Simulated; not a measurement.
InSbO4 and its competing phases

Method: DFT PBE, scalar-relativistic, plane waves, PAW. All cells share a 420 eV cutoff and Γ-centred k meshes spaced at most about 0.3 Å⁻¹ (2π included). No spin polarisation.

The zero of energy is the elements' standard structures at the same level (O₂ as a molecule); no fitted shifts are applied.

Temperature and zero-point effects are left out. Spin–orbit coupling, which can matter for Sb, is left out.

The competitors are the elements and 16 reference phases of this chemical system (from databases or known types, among them In2O, In2O3, In2Sb, In3Sb, In3Sb5O12, In5Sb3, InO, InO2), relaxed at the same level; other known phases may be missing.

The candidate was reached from: AlWO4 type (Cmmm).

Space group Cmmm (No. 65). a = 6.734 Å, b = 7.087 Å, c = 3.227 Å, α = 90.00°, β = 90.00°, γ = 90.00°
```
atom  site  symmetry       x       y       z
  In    2b       mmm  0.5000  0.0000  0.0000
  Sb    2d       mmm  0.0000  0.0000  0.5000
   O    4h       2mm  0.2931  0.0000  0.5000
   O    4i       m2m  0.5000  0.6821  0.0000
```

Problem. Is it stable, and against what?

Solution. Not the lowest form: another structure of the same formula lies lower. Its formation energy is -1.432 eV/atom. The lowest competing phase at this composition is this:

```tsv
phase	space group	source	share of atoms	ΔE_f (eV/atom)
InSbO4	P2_1/c (No. 14)	Materials Project	1.0000	-1.438
```

The candidate lies 6 meV/atom above this phase. The candidate matches no cell in the subsets of the Crystallography Open Database and the Materials Project at hand. Such a margin is small enough for a metastable phase. Whether it is a true minimum wasn't tested by phonons.
